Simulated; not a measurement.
# LaBi: strain and displacement

```
CELL_PARAMETERS angstrom
0.00000 3.32976 3.32976
3.32976 0.00000 3.32976
3.32976 3.32976 0.00000
ATOMIC_POSITIONS crystal
La 0.00000 0.00000 0.00000
Bi 0.50000 0.50000 0.50000
```

Atoms are numbered in the order listed.

The structure comes from a relaxation in the same program, started in the rocksalt type, and has space group Fm-3m. Whether it is a known phase or the ground state wasn't checked.

No spin–orbit coupling, which matters for the heavy atoms here.

All numbers below come from DFT, PBE, all-electron LAPW, scalar-relativistic.

The runs use a Γ-centred 11×11×11 k mesh, Fermi–Dirac smearing of 0.05 eV, basis error target 1 meV/atom, no spin polarisation.

The unchanged cell is at 0.04 GPa.

In a metal, stresses and small energies carry noise from the k mesh.

x, y and z are the Cartesian axes of the cell as listed; fractional coordinates follow a strain, and an engineering shear is twice the off-diagonal strain component.

(1) With this change (xy engineering shear strain of -2 %), what becomes of the energy and stress?

(2) With this change (z strained by +4 % at fixed volume), what becomes of the energy and stress?

(3) With this change (atom 1 (La) moved by (0.1155, 0.1155, 0.1155) Å), what becomes of the energy and stress and forces?

(4) What force constant does this one finite step give for La1 along its displacement (all its periodic images move with it)?

Results:

(1) Energy change under 1 meV/atom; stress change (xx, yy, zz, yz, xz, xy) 0.00, 0.00, 0.00, 0.00, 0.00, 0.32 GPa, compression positive.

(2) Energy change +25 meV/atom; stress change (xx, yy, zz, yz, xz, xy) 2.25, 2.25, -3.18, 0.00, 0.00, 0.00 GPa, compression positive.

(3) Energy change +32 meV/atom; stress change (xx, yy, zz, yz, xz, xy) 0.49, 0.49, 0.49, -0.24, -0.24, -0.24 GPa, compression positive; change of the force on La1 (-0.364, -0.364, -0.364) eV/Å.

(4) k = −ΔF·u/|u|² = 3.16 eV/Å², so the force pulls the atom back.

Time and hardware: 4 timed runs behind this (inputs of 2 atoms) needed 16 s to 1.7 min of wall time each, on one thread of Intel Xeon 6975P-C (Granite Rapids), where recorded. Some hosts were shared, so the times are rough. The program was a development build.
